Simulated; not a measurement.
Computed with DFT PBE, scalar-relativistic, plane waves, PAW. All cells share a 420 eV cutoff and Γ-centred k meshes spaced at most about 0.3 Å⁻¹ (about 0.25 or finer for metals, 2π included). Spin is collinear.

All energies are static (0 K, no zero-point motion).

Two forms of Ni3O were relaxed alike.

A. (opposed moments near 0.8 μB on the magnetic atoms, averaged by element; signs in the order of the file + + + − − − 0 0)

```xyz
8
Lattice="2.6516 0.0000 0.0000 -1.3258 2.2963 0.0000 0.0000 0.0000 13.2836" Properties=species:S:1:pos:R:3 pbc="T T T"
Ni    1.3258    0.7654    4.6822
Ni    1.3258    0.7654    8.6014
Ni    0.0000    1.5309    6.6418
Ni    0.0000    1.5309   11.3240
Ni    0.0000    1.5309    1.9596
Ni    1.3258    0.7654    0.0000
O     0.0000    0.0000    9.9627
O     0.0000    0.0000    3.3209
```

B. (parallel moments up to 0.9 μB)

```xyz
4
Lattice="3.4839 0.0000 0.0000 0.0000 3.4839 0.0000 0.0000 0.0000 3.4839" Properties=species:S:1:pos:R:3 pbc="T T T"
Ni    0.0000    1.7419    1.7419
Ni    1.7419    1.7419    0.0000
Ni    1.7419    0.0000    1.7419
O     0.0000    0.0000    0.0000
```

Task: Which is lower in energy, and by how much?

Result: A is lower, by 0.62 eV/atom. A has space group P6_3/mmc (No. 194), 10.1 Å³/atom and no gap on its mesh; B has space group Pm-3m (No. 221), 10.6 Å³/atom and no gap. Counting Ni atoms around O (those within 1.25 times the shortest such distance or 1.15 times the sum of covalent radii, 1.27 where that leaves under three; the shortest distance is added where it exceeds 1.18 times the sum of covalent radii), A has O 6 and B has O 12 from 2.5 Å. Their magnetic states differ too, which can make part of the margin. The denser one is the lower, and pressure would at first widen the difference. Both come from invented guesses.

No Hubbard U is applied to the 3d shell of Ni. The magnetic state reached may not be the lowest. Cells relaxed within their symmetry can be saddle points. Some types were kept out of the candidates beforehand, so the set may lack a known form.
